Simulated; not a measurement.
MgZrN2, ordered on the rocksalt lattice (I4_1/amd) with 8 atoms a cell at its r2SCAN geometry, run at 3 levels of theory. (Calculated; non-magnetic; the phase may be known or hypothetical.)

The PBE+SOC input:
```yaml
crystal:
  lattice:
    - [-2.2286731074, 2.2286731074, 4.6049568541]
    - [2.2286731074, -2.2286731074, 4.6049568541]
    - [2.2286731074, 2.2286731074, -4.6049568541]
  atoms:
    - { symbol: Mg, position: [0.75, 0.25, 0.5] }
    - { symbol: "N", position: [0.4902213158, -0.0097786842, 0.5] }
    - { symbol: Mg, position: [0.0, 0.0, 0.0] }
    - { symbol: "N", position: [0.7402213158, 0.7402213158, 0.0] }
    - { symbol: Zr, position: [0.25, 0.75, 0.5] }
    - { symbol: "N", position: [0.0097786842, 0.5097786842, 0.5] }
    - { symbol: Zr, position: [0.5, 0.5, 0.0] }
    - { symbol: "N", position: [0.2597786842, 0.2597786842, 0.0] }
kpoints:
  mp_grid: { grid: [8, 8, 8] }
  band_path:
    path:
      - [0.0, 0.0, 0.0]
      - [0.0, 0.0, 0.5]
      - [0.25, 0.25, 0.25]
      - [0.0, 0.5, 0.0]
      - [0.5, 0.5, -0.5]
      - [0.3085573781, 0.6914426219, -0.3085573781]
      - [-0.3085573781, 0.3085573781, 0.3085573781]
      - [-0.1171147562, 0.1171147562, 0.5]
      - [0.5, 0.5, -0.1171147562]
    npoints: 1
hamiltonian:
  xc: pbe
scf:
  occupations: { method: fermi_dirac, width: 0.02 }
  n_extra_bands: 12
magnetization:
  noncollinear: true
  spin_orbit: true
output:
  forces: true
  stress: true
  eigenvalues: true
```

Main results, then, where recorded, the levels near the gap in eV from the Fermi energy (columns number the bands from 0), one row a point of the path (Γ, X, P, N, M, S, S₀, R, G):
```
Crystal: 8 atoms, lattice volume = 91.491 Å³
Symmetry: 16 space group operations + 16 with time reversal
Magnetic group: BNS 141.552 (UNI 1212)
```
```
Basis set: ecut = 420 eV, 1799 PW (Γ)
k-points: 59 of 512
SCF 1 converged in 8 iterations: F = -13763.986376 eV  dr2 = 2.06e-8
Free energy (F): -13763.986376 eV
Fermi energy:    12.527668 eV
--- Forces (eV/Å), atoms counted from 1 ---
  atom   1  Mg      0.00000      0.00000      0.00000
  atom   2  N       0.00000      0.00000      0.02903
  atom   3  Mg      0.00000      0.00000      0.00000
  atom   4  N       0.00000      0.00000      0.02903
  atom   5  Zr      0.00000      0.00000      0.00000
  atom   6  N       0.00000      0.00000    -0.02903
  atom   7  Zr      0.00000      0.00000      0.00000
  atom   8  N       0.00000      0.00000    -0.02903
--- Stress (GPa, compression-positive) ---
        2.535534       0.000000       0.000000
        0.000000       2.535534       0.000000
        0.000000       0.000000       2.251380
  P = ⅓ Tr σ = 2.4408 GPa (24.408 kbar)
```
```tsv
band_56	band_57	band_58	band_59	band_60	band_61	band_62	band_63	band_64	band_65	band_66	band_67	band_68	band_69
-1.253	-1.253	-0.372	-0.372	-0.318	-0.318	-0.294	-0.294	0.289	0.289	2.466	2.466	2.495	2.495
-2.700	-2.700	-2.700	-2.700	-0.895	-0.895	-0.895	-0.895	4.267	4.267	4.267	4.267	4.315	4.315
-1.677	-1.677	-1.676	-1.676	-0.994	-0.994	-0.993	-0.993	3.949	3.949	3.985	3.985	4.135	4.135
-2.243	-2.243	-1.317	-1.317	-0.971	-0.971	-0.842	-0.842	1.945	1.945	3.290	3.290	3.686	3.686
-1.318	-1.318	-1.318	-1.318	-0.739	-0.739	-0.739	-0.739	1.195	1.195	1.195	1.195	1.372	1.372
-2.048	-2.048	-1.950	-1.950	-1.301	-1.301	-0.899	-0.899	1.266	1.266	2.939	2.939	3.453	3.453
-2.048	-2.048	-1.950	-1.950	-1.301	-1.301	-0.899	-0.899	1.266	1.266	2.939	2.939	3.453	3.453
-2.625	-2.625	-2.621	-2.621	-1.084	-1.084	-1.078	-1.078	3.284	3.284	3.291	3.291	4.305	4.305
-2.625	-2.625	-2.621	-2.621	-1.084	-1.084	-1.078	-1.078	3.284	3.284	3.291	3.291	4.305	4.305
```

With PBE+SOC the gap is 0.58 eV and direct, at Γ.

r2SCAN. Against the first input these blocks differ (the band path and keys that only write files left aside):
```yaml
hamiltonian:
  xc: r2scan
scf:
  occupations: { method: fixed }
  n_extra_bands: 6
```
(magnetization left out)

```
Basis set: ecut = 500 eV, 2341 PW (Γ)
k-points: 59 of 512
SCF 1 converged in 7 iterations: F = -13795.006247 eV  dr2 = 2.39e-8
Free energy (F): -13795.006247 eV
Fermi energy:    12.032243 eV
--- Forces (eV/Å), atoms counted from 1 ---
  atom   1  Mg      0.00000      0.00000      0.00000
  atom   2  N       0.00000      0.00000      0.00081
  atom   3  Mg      0.00000      0.00000      0.00000
  atom   4  N       0.00000      0.00000      0.00081
  atom   5  Zr      0.00000      0.00000      0.00000
  atom   6  N       0.00000      0.00000    -0.00081
  atom   7  Zr      0.00000      0.00000      0.00000
  atom   8  N       0.00000      0.00000    -0.00081
--- Stress (GPa, compression-positive) ---
        0.004641       0.000000       0.000000
        0.000000       0.004641       0.000000
        0.000000       0.000000      -0.023689
  P = ⅓ Tr σ = -0.0048 GPa (-0.048 kbar)
```
```tsv
band_28	band_29	band_30	band_31	band_32	band_33	band_34
-1.001	-0.025	0.000	0.000	1.010	3.174	3.174
-2.435	-2.435	-0.585	-0.585	5.046	5.046	5.052
-1.365	-1.365	-0.685	-0.685	4.755	4.755	4.918
-1.932	-1.016	-0.650	-0.543	2.627	4.034	4.446
-1.027	-1.027	-0.433	-0.433	1.842	1.842	2.103
-1.764	-1.659	-0.993	-0.597	1.958	3.669	4.193
-1.764	-1.659	-0.993	-0.597	1.958	3.669	4.193
-2.322	-2.322	-0.773	-0.773	4.024	4.024	5.124
-2.322	-2.322	-0.773	-0.773	4.024	4.024	5.124
```

With r2SCAN the gap is 1.01 eV and direct, at Γ. The mean stress is close to zero (0.00 GPa).

HSE06. Against the first input these blocks differ (the band path and keys that only write files left aside):
```yaml
kpoints:
  mp_grid: { grid: [6, 6, 6] }
hamiltonian:
  xc: hse06
scf:
  occupations: { method: fixed }
  n_extra_bands: 6
```
(magnetization left out)

```
Basis set: ecut = 420 eV, 1799 PW (Γ)
k-points: 30 of 216
SCF 1 stopped early in 4 iterations: F = -13762.192840 eV  dr2 = 3.63e-5
Exchange kernel: α = 0.2500, screened, ω = 0.2079 Å⁻¹, Wigner–Seitz truncation, v(0) = 1046.9142 eV·Å³, q-mesh 6×6×6
SCF 2 stopped early in 7 iterations: F = -13767.463387 eV  dr2 = 2.21e-6
hybrid outer 1: dexx = +3.161e-2 eV, tail = 7.20e-5 eV
SCF 3 converged in 4 iterations: F = -13767.463113 eV  dr2 = 2.27e-9
hybrid outer 2: dexx = +7.492e-7 eV, tail = 3.00e-8 eV, Δε = 2.49e-3 eV, ΔF = 3.35e-4 eV/Å
Free energy (F): -13767.463114 eV
Fermi energy:    11.507540 eV
--- Forces (eV/Å), atoms counted from 1 ---
  atom   1  Mg      0.00000      0.00000      0.00000
  atom   2  N       0.00000      0.00000    -0.15039
  atom   3  Mg      0.00000      0.00000      0.00000
  atom   4  N       0.00000      0.00000    -0.15039
  atom   5  Zr      0.00000      0.00000      0.00000
  atom   6  N       0.00000      0.00000      0.15039
  atom   7  Zr      0.00000      0.00000      0.00000
  atom   8  N       0.00000      0.00000      0.15039
--- Stress (GPa, compression-positive) ---
       -2.245347       0.000000       0.000000
        0.000000      -2.245347       0.000000
        0.000000       0.000000      -2.334942
  P = ⅓ Tr σ = -2.2752 GPa (-22.752 kbar)
```
```tsv
band_28	band_29	band_30	band_31	band_32	band_33	band_34
-1.098	-0.002	-0.002	0.000	1.597	3.949	3.949
-2.584	-2.584	-0.577	-0.577	5.954	5.954	5.989
-1.463	-1.463	-0.679	-0.679	5.568	5.568	5.804
-2.163	-1.087	-0.743	-0.552	3.335	4.854	5.296
-1.109	-1.109	-0.505	-0.505	2.418	2.418	2.781
-1.844	-1.739	-1.060	-0.688	2.584	4.442	5.050
-1.844	-1.739	-1.060	-0.688	2.584	4.442	5.050
-2.494	-2.494	-0.784	-0.784	4.837	4.837	5.977
-2.494	-2.494	-0.784	-0.784	4.837	4.837	5.977
```

HSE06 gives a direct gap of 1.60 eV at Γ. The mean pressure at these positions is -2.3 GPa, compression counted positive. The stress of a hybrid is loosely converged here.

The hybrids run on coarser meshes, which limits their stresses and small splittings of levels.

Totals of different functionals, or with and without spin-orbit coupling, can't be compared.

Only the levels marked +SOC include spin-orbit coupling.
